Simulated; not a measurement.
Theory: DFT PBE, scalar-relativistic, plane waves, PAW. All cells share a 420 eV cutoff and Γ-centred k meshes spaced at most about 0.3 Å⁻¹ (about 0.25 or finer for metals, 2π included). No spin polarisation.

These are static total energies at zero pressure.

Two forms of Sc2GaP3 were relaxed alike.

A.

Space group P-4m2 (No. 115). a = 3.709 Å, b = 3.709 Å, c = 7.648 Å, α = 90.00°, β = 90.00°, γ = 90.00°
```json
{"atom": "Sc", "site": "2g", "symmetry": "2mm.", "x": "0.5000", "y": "0.0000", "z": "0.6844"}
{"atom": "Ga", "site": "1b", "symmetry": "-4m2", "x": "0.5000", "y": "0.5000", "z": "0.0000"}
{"atom": "P", "site": "2g", "symmetry": "2mm.", "x": "0.5000", "y": "0.0000", "z": "0.3343"}
{"atom": "P", "site": "1a", "symmetry": "-4m2", "x": "0.0000", "y": "0.0000", "z": "0.0000"}
```

B.

Space group P4/mmm (No. 123). a = 3.515 Å, b = 3.515 Å, c = 8.654 Å, α = 90.00°, β = 90.00°, γ = 90.00°
| atom | site | symmetry | x | y | z |
| --- | --- | --- | --- | --- | --- |
| Sc | 2g | 4mm | 0.0000 | 0.0000 | 0.3231 |
| Ga | 1a | 4/mmm | 0.0000 | 0.0000 | 0.0000 |
| P | 2h | 4mm | 0.5000 | 0.5000 | 0.2080 |
| P | 1d | 4/mmm | 0.5000 | 0.5000 | 0.5000 |

Question: Which is lower in energy, and by how much?

Answer: A is lower, by 96 meV/atom. A has space group P-4m2 (No. 115), 17.5 Å³/atom and no gap on its mesh; B has space group P4/mmm (No. 123), 17.8 Å³/atom and no gap. Counting P atoms around Ga and Sc (those within 1.25 times the shortest such distance or 1.15 times the sum of covalent radii; a plus sign parts nearer from farther groups; the shortest distance is added where it is long for a bond), A has Sc 5+2, Ga 4+4 and B has Sc 4+4, Ga 8 from 3.1 Å. Both come from invented guesses.

Cells relaxed within their symmetry can be saddle points.
